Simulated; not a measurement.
**In started on a C site next to a C vacancy in diamond, 63 atoms, charge +2**

The calculation used DFT, PBEsol, PAW, plane waves.

Command:

```sh
dft run in.yaml --threads 8 --pin off --max-ram 76000MiB --runs-dir r --events-out ev --progress --plain --backend cuda --devices 0,
```

The input less its lattice and atoms (starting moments on atoms near the defect: 1 μB in all):

```yaml
crystal:
  symmetry: { detect: false }
kpoints:
  mp_grid: { grid: [1, 1, 1], shift: [0.25, 0.25, 0.25] }
hamiltonian:
  xc: pbesol
total_charge: 2
magnetization:
  spin_polarized: true
scf:
  occupations: { method: fermi_dirac, width: 0.01 }
relax:
  f_tol: 0.03
  max_steps: 80
  escape_saddle: false
  adjacent_minimum: "off"
output:
  forces: true
  eigenvalues: true
  populations: true
  charged_corrections: { epsilon: 5.7 }
```

Start:

```xyz
63
Lattice="7.1076 0.0000 0.0000 0.0000 7.1076 0.0000 0.0000 0.0000 7.1076" Properties=species:S:1:pos:R:3 pbc="T T T"
C     0.0039    7.1065    0.0454
C     0.0078    0.0050    3.5394
C     0.0123    3.5660    0.0126
C     0.0096    3.5443    3.5216
C     3.5511    7.0863    7.0804
C     3.5095    0.0266    3.5560
C     3.5564    3.5591    0.0105
C     0.9124    0.8941    0.8941
C     0.8692    0.8711    4.4386
C     0.8964    4.4562    0.8852
C     0.9092    4.4227    4.4110
C     4.4219    0.8843    0.8916
C     4.4281    0.9197    4.4294
C     4.4374    4.4450    0.9013
C     1.7666    1.7654    7.0968
C     1.7773    1.7492    3.5725
C     1.8089    5.3636    7.0826
C     1.7621    5.3141    3.5936
C     5.3188    1.8119    7.1054
C     5.3463    1.7780    3.5618
C     5.3111    5.3701    7.0863
C     5.3459    5.3282    3.5675
C     2.6844    2.6628    0.9030
C     2.6401    2.6772    4.4659
C     2.6497    6.2365    0.8981
C     2.6600    6.2106    4.4407
C     6.2208    2.6174    0.8604
C     6.2222    2.6446    4.4403
C     6.2011    6.2256    0.8851
C     6.2166    6.2042    4.4449
C     1.7898    0.0077    1.8279
C     1.7536    0.0161    5.3351
C     1.7831    3.5628    1.7794
C     1.7773    3.5320    5.3571
C     5.3740    7.1038    1.7419
C     5.2991    7.0991    5.3115
C     5.3435    3.5531    1.7702
C     5.3307    3.5510    5.3244
C     2.6585    0.8907    2.6525
C     2.6579    0.8950    6.2263
C     2.6457    4.4568    2.6841
C     2.6664    4.4675    6.2213
C     6.2198    0.8788    2.6444
C     6.2062    0.9039    6.2134
C     6.1852    4.3887    2.6563
C     6.2075    4.4525    6.2275
C     0.0036    1.7909    1.7608
C     7.0999    1.8094    5.2995
C     0.0270    5.3182    1.8031
C     0.0152    5.3373    5.3172
C     3.5512    1.7598    1.7864
C     3.5754    1.7820    5.3480
C     3.5636    5.3218    1.7576
C     3.5372    5.3293    5.3277
C     0.8625    2.6772    2.6670
C     0.8914    2.6419    6.1884
C     0.9168    6.2094    2.6419
C     0.8972    6.2303    6.2283
C     4.4992    2.6465    2.6402
C     4.4571    2.6630    6.2363
C     4.4494    6.1769    2.6518
C     4.4537    6.2255    6.2155
In    3.5608    3.5241    3.5623
```

Steps:

```csv
step,energy less the first (eV),largest force component (eV/Å)
start,0.000,18.344
1,-12.647,7.569
2,-15.524,4.281
3,-16.795,1.901
4,-17.219,1.111
5,-17.261,0.587
6,-17.323,0.045
7,-17.323,0.044
8,-17.323,0.021
```

A structure on the way, about -15.52 eV from the start:

```xyz
63
Lattice="7.1076 0.0000 0.0000 0.0000 7.1076 0.0000 0.0000 0.0000 7.1076" Properties=species:S:1:pos:R:3 pbc="T T T"
C     0.0011    7.1070    7.1048
C     7.1013    7.1007    3.5554
C     7.0974    3.5586    7.0987
C     0.0119    3.5471    3.5437
C     3.5610    7.0952    7.0939
C     3.5478    0.0056    3.5545
C     3.5537    3.5517    0.0119
C     0.8903    0.8880    0.8853
C     0.8718    0.8670    4.4416
C     0.8662    4.4402    0.8678
C     0.8665    4.4518    4.4405
C     4.4420    0.8718    0.8702
C     4.4426    0.8779    4.4442
C     4.4464    4.4447    0.8776
C     1.7749    1.7709    0.0157
C     1.7609    1.7606    3.5814
C     1.7611    5.3455    0.0018
C     1.7186    5.3805    3.5570
C     5.3498    1.7696    7.1046
C     5.3942    1.7224    3.5486
C     5.3217    5.3310    7.0863
C     5.3983    5.3770    3.4489
C     2.6799    2.6732    0.9033
C     2.5192    2.5687    4.6457
C     2.6508    6.2443    0.8625
C     2.6460    6.2290    4.4322
C     6.2516    2.6461    0.8525
C     6.2443    2.6355    4.4333
C     6.2114    6.2240    0.8648
C     6.1958    6.1965    4.4345
C     1.7850    0.0178    1.7817
C     1.7544    0.0042    5.3466
C     1.7643    3.5737    1.7640
C     1.7039    3.5427    5.4020
C     5.3572    0.0034    1.7513
C     5.3166    7.0855    5.3226
C     5.4064    3.5509    1.7188
C     5.3921    3.4633    5.3803
C     2.6784    0.8994    2.6760
C     2.6464    0.8651    6.2456
C     2.5295    4.6344    2.5505
C     2.6367    4.4318    6.2424
C     6.2511    0.8570    2.6455
C     6.2094    0.8731    6.2098
C     6.2464    4.4232    2.6351
C     6.1985    4.4436    6.1988
C     0.0185    1.7778    1.7690
C     0.0003    1.7601    5.3443
C     0.0132    5.3508    1.7508
C     7.0875    5.3297    5.3216
C     3.5865    1.7557    1.7590
C     3.5561    1.7331    5.3848
C     3.5624    5.3757    1.7315
C     3.4484    5.3666    5.3793
C     0.8903    2.6740    2.6698
C     0.8534    2.6471    6.2497
C     0.8630    6.2510    2.6400
C     0.8746    6.2130    6.2121
C     4.6557    2.5525    2.5331
C     4.4361    2.6513    6.2376
C     4.4367    6.2232    2.6502
C     4.4323    6.1981    6.1999
In    3.7616    3.7388    3.7606
```

End:

```
C In
1.0
     7.10761    0.00000    0.00000
     0.00000    7.10761    0.00000
     0.00000    0.00000    7.10761
C In
62 1
Direct
  0.99895 0.99844 0.99858
  0.99975 0.99945 0.49911
  0.00028 0.49828 0.99999
  0.00073 0.49878 0.49868
  0.49975 0.99919 0.99919
  0.49918 0.99991 0.49891
  0.49905 0.49887 0.00022
  0.12423 0.12434 0.12408
  0.12343 0.12334 0.62356
  0.12289 0.62452 0.12267
  0.12245 0.62401 0.62397
  0.62345 0.12359 0.12345
  0.62402 0.12288 0.62376
  0.62415 0.62392 0.12243
  0.24964 0.24916 0.00095
  0.24979 0.24942 0.50045
  0.24619 0.75023 0.00098
  0.24509 0.75250 0.49863
  0.75135 0.24537 0.00084
  0.75285 0.24540 0.49847
  0.74765 0.74777 0.99731
  0.76329 0.76062 0.48126
  0.37554 0.37502 0.12535
  0.35990 0.36216 0.64140
  0.37184 0.87743 0.12180
  0.37035 0.87737 0.62418
  0.87700 0.37255 0.12165
  0.87808 0.37030 0.62403
  0.87354 0.87362 0.12170
  0.87339 0.87337 0.62223
  0.24964 0.00115 0.24930
  0.24643 0.00066 0.75030
  0.24985 0.49960 0.24950
  0.24448 0.49841 0.75368
  0.75091 0.00056 0.24594
  0.74752 0.99692 0.74738
  0.75401 0.49836 0.24442
  0.76507 0.48029 0.76391
  0.37567 0.12587 0.37528
  0.37228 0.12221 0.87672
  0.35812 0.64251 0.35874
  0.36920 0.62443 0.87822
  0.87676 0.12212 0.37236
  0.87355 0.12163 0.87335
  0.87868 0.62436 0.36899
  0.87333 0.62320 0.87315
  0.00118 0.24913 0.24927
  0.00136 0.24525 0.75093
  0.00141 0.75043 0.24558
  0.99782 0.74786 0.74760
  0.50120 0.24940 0.24942
  0.49891 0.24582 0.75178
  0.49901 0.75175 0.24545
  0.48188 0.75982 0.76131
  0.12536 0.37494 0.37506
  0.12176 0.37235 0.87708
  0.12180 0.87755 0.37172
  0.12200 0.87366 0.87339
  0.64132 0.36296 0.36133
  0.62418 0.37105 0.87719
  0.62427 0.87694 0.37088
  0.62201 0.87339 0.87323
  0.56159 0.56138 0.56130
```

The calculation finished and met its thresholds.

Time: 9.9 s of wall time on one NVIDIA GB300 with 8 processor threads, on a host shared with other runs; peak host memory 1.8 GiB.

Q: How much energy did the relaxation gain, and which atom moved most?

A: 17.32 eV in 8 steps, from a start with small random displacements; atom 63 (In) moved 0.76 Å, the median atom 0.04 Å (drift of the whole cell removed).

The moment started at 1 μB and ended at 1.0 μB; no other spin state is shown. The one k point has no symmetry partners, which can distort the end along one axis.
